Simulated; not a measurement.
CdO built on the wurtzite prototype, relaxed with r2SCAN. Space group P6_3mc (No. 186), hexagonal; conventional cell a = 3.650 Å, c = 5.635 Å, 16.25 Å³ an atom. Around Cd lie 4 O at 2.19–2.22 Å; around O lie 4 Cd at 2.19–2.22 Å.

The axes x, y and z are those of this cell:
```xyz
4
Lattice="3.6501 0.0000 0.0000 -1.8250 3.1611 0.0000 0.0000 0.0000 5.6350" Properties=species:S:1:pos:R:3 pbc="T T T"
Cd    0.0000    2.1074   -0.0534
Cd    1.8250    1.0537    2.7641
O     0.0000    2.1074    2.1665
O     1.8250    1.0537    4.9840
```

Unstrained: The HSE06 gap is direct at Γ: 1.115 eV. Meshes: HSE06 6×6×4. Strains are changes of length per length. After each strain the atoms were relaxed again with r2SCAN within the symmetry that the strain leaves, so tilts or polar shifts that break it weren't tested; points keep the names that they have in the unstrained zone. Note: simulated data, non-magnetic, for a generated structure that need not be the stable one.

(1) Apply uniaxial -5.0 % along x, other directions held. How far does the gap move, against the unstrained cell?

(2) Estimate what isotropic +3.0 % on every length does to the gap.

(3) For epitaxial +1.5 % in the xy plane, how far does the free direction move, and what happens to the gap?

Results:

(1) HSE06: the gap goes from 1.115 to 1.065 eV (-0.050 eV).

(2) HSE06: the gap goes from 1.115 to 1.073 eV (-0.042 eV); with HSE06 the top three valence levels at Γ, grouped 2+1 from the top over 174 meV, become 2+1 over 80 meV.

(3) The normal strain at zero normal stress is -3.81 %, 2.54 of the in-plane strain with the sign turned. HSE06: the gap goes from 1.115 to 1.143 eV (+0.028 eV).

The runs are scalar-relativistic, without spin-orbit coupling.

The meshes of the hybrids are coarse, so their gaps aren't converged to the digits shown.

The splittings at Γ are without spin-orbit coupling, which regroups them where it is of like size or larger.

Time and hardware: 4 timed runs behind this (HSE06 single point; inputs of 4 atoms) needed 99 s to 2.1 min of wall time each, on 4 threads of Arm Neoverse N1. Launch command: `dft run input.yaml --threads 4 --pin off --max-ram 4608MiB --backend cpu --events-out ev --progress --plain --runs-dir out`. The hosts were shared, so the times are rough. The program was a development build.
